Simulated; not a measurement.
Here is an unrelaxed guess for Ti4N3O.

```yaml
crystal:
  lattice:
    - [3.24869, 0.00000, 0.00000]
    - [0.00000, 3.24869, 0.00000]
    - [0.00000, 0.00000, 9.18869]
  atoms:
    - { symbol: Ti, position: [0.00000, 0.00000, 0.75000] }
    - { symbol: Ti, position: [0.50000, 0.50000, 0.00000] }
    - { symbol: Ti, position: [0.00000, 0.00000, 0.25000] }
    - { symbol: Ti, position: [0.50000, 0.50000, 0.50000] }
    - { symbol: N, position: [0.50000, 0.50000, 0.25000] }
    - { symbol: N, position: [0.00000, 0.00000, 0.50000] }
    - { symbol: N, position: [0.50000, 0.50000, 0.75000] }
    - { symbol: O, position: [0.00000, 0.00000, 0.00000] }
```

Theory: DFT PBE, scalar-relativistic, plane waves, PAW. Settings: cutoff 420 eV, Γ-centred mesh 6×6×2 on the computed 8-atom cell, Gaussian smearing of 0.10 eV; collinear spin from starting moments 1.0 1.0 1.0 1.0 0.0 0.0 0.0 0.0 μB.

Formation energies are uncorrected and refer to the elements' standard structures at the same level (N₂, O₂ as molecules).

Q: Estimate its pressure, forces and energy as it stands.

A: The pressure is -36.9 GPa (the mean over three directions, positive in compression), the largest force is 0.91 eV/Å, and the energy is −1.52 eV/atom against the elements. The shortest distance is 2.30 Å.

Q: How much does it gain on relaxing, and where does it end?

A: Relaxing gains about 0.36 eV/atom (the start's value is from the coarse mesh, so the gain is rough) in 14 ionic steps and ends at −1.88 eV/atom on the finer mesh. The symmetry stays P4/mmm (No. 123). The volume per atom shrinks by 20.3 %, from 12.1 to 9.7 Å³. The shortest distance goes from 2.30 Å (Ti–N and Ti–O) to 2.05 Å (Ti–N). Conventional cell: a = 3.011 Å, c = 8.520 Å. Ti on a site of symmetry 4mm is surrounded by 5 N at 2.05–2.13 Å and 1 O at 2.21 Å; N on a site of symmetry 4mm has 6 Ti at 2.12–2.14 Å; O is surrounded by 6 Ti at 2.13–2.21 Å; 3 more sites not described.

The last run used a 12×12×6 mesh (in the run's order of axes) for its 8-atom cell and Gaussian smearing of 0.10 eV. The relaxation can't lower the symmetry of the start. Symmetry constrained the relaxation, so the result can be a saddle point.

Wall times with 8 atoms in the input, where recorded: PBE single point, 21 s; PBE cell relaxation (2 runs), 1.9 min each. They ran on one thread of Arm Neoverse V2. Launch command: `dft run input.yaml --threads 1 --pin off --max-ram 2560MiB --backend cpu --events-out ev --progress --plain --runs-dir out`. Each time covers all that its run computed. The hosts were shared, so the times are rough. The program was a development build.
